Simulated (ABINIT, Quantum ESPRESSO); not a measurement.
This is a calculation of NbW for ABINIT 10.8.3 (patched build). 

Contents of run.abi:

```
pp_dirpath "./"
pseudos "Nb.GGA_PBE-JTH.xml, W.GGA_PBE-JTH.xml"

acell 3*1.0 Angstrom
rprim
     0.0000000000     2.6732835600     2.6732835600
     2.6732835600     0.0000000000     2.6732835600
     2.6732835600     2.6732835600     0.0000000000
ntypat 2
znucl 41 74
natom 2
typat 1 2
xred
     0.0000000000     0.0000000000     0.0000000000
     0.5000000000     0.5000000000     0.5000000000

ecut 16.0
pawecutdg 32.0
pawxcdev 0

kptopt 1
ngkpt 9 9 9
nshiftk 1
shiftk 0.0 0.0 0.0

ixc 11

nband 18
occopt 3
tsmear 0.05 eV

nstep 100
tolvrs 1.0e-9

iomode 3
prtwf 0
prteig 0
prtebands 0
enunit 1
prtden 1
prtvha 1
prtvclmb 1
prtpot 1
```

Potentials or basis: JTH PAW PBE v2.0.

Launch:

```console
$ abinit run.abi > log 2>&1
```

**Question.** Translate it to Quantum ESPRESSO 7.5. Potentials or basis there: SSSP 1.3 efficiency PBE, cutoff 748 eV.

**Answer.** As run (cutoffs and basis follow the program's own potentials, and thresholds, step limits or extra output files can differ):

File pw.in:

```
&CONTROL
  calculation = 'scf'
  prefix = 'pwscf'
  outdir = './tmp'
  pseudo_dir = './pseudo'
  tprnfor = .true.
  tstress = .true.
  disk_io = 'low'
/
&SYSTEM
  ibrav = 0
  nat = 2
  ntyp = 2
  ecutwfc = 55
  ecutrho = 440
  nbnd = 21
  occupations = 'smearing'
  smearing = 'fd'
  degauss = 0.00367493
/
&ELECTRONS
  conv_thr = 4d-10
  electron_maxstep = 120
  mixing_beta = 0.5
/
ATOMIC_SPECIES
Nb    92.9064 Nb.pbe-spn-kjpaw_psl.0.3.0.UPF
W    183.8400 W_pbe_v1.2.uspp.F.UPF
CELL_PARAMETERS angstrom
   0.0000000000    2.6732835600    2.6732835600
   2.6732835600    0.0000000000    2.6732835600
   2.6732835600    2.6732835600    0.0000000000
ATOMIC_POSITIONS crystal
Nb     0.0000000000    0.0000000000    0.0000000000
W      0.5000000000    0.5000000000    0.5000000000
K_POINTS automatic
9 9 9 0 0 0
```

The input pp_density.in:

```
&INPUTPP
  prefix = 'pwscf'
  outdir = './tmp'
  filplot = 'density.dat'
  plot_num = 0
/
&PLOT
  nfile = 1
  filepp(1) = 'density.dat'
  iflag = 3
  output_format = 6
  fileout = 'density.cube'
/
```

File pp_potential.in:

```
&INPUTPP
  prefix = 'pwscf'
  outdir = './tmp'
  filplot = 'potential.dat'
  plot_num = 11
/
&PLOT
  nfile = 1
  filepp(1) = 'potential.dat'
  iflag = 3
  output_format = 6
  fileout = 'potential.cube'
/
```

Potentials or basis: SSSP 1.3 efficiency PBE.

Run with:

```sh
$ OMP_NUM_THREADS=1 pw.x -in pw.in > pw.out
$ OMP_NUM_THREADS=1 pp.x -in pp_density.in > pp_density.out
$ OMP_NUM_THREADS=1 pp.x -in pp_potential.in > pp_potential.out
```

Both were run:

|  | ABINIT | Quantum ESPRESSO |
| --- | --- | --- |
| Pressure | 0.5 GPa | 1.2 GPa |

Pressure is positive in compression.

Wall times with 2 atoms in the input: PBE single point in Quantum ESPRESSO, 47 s on one thread of Arm Neoverse V1. The times give a sense of scale. The hosts were shared with other jobs.
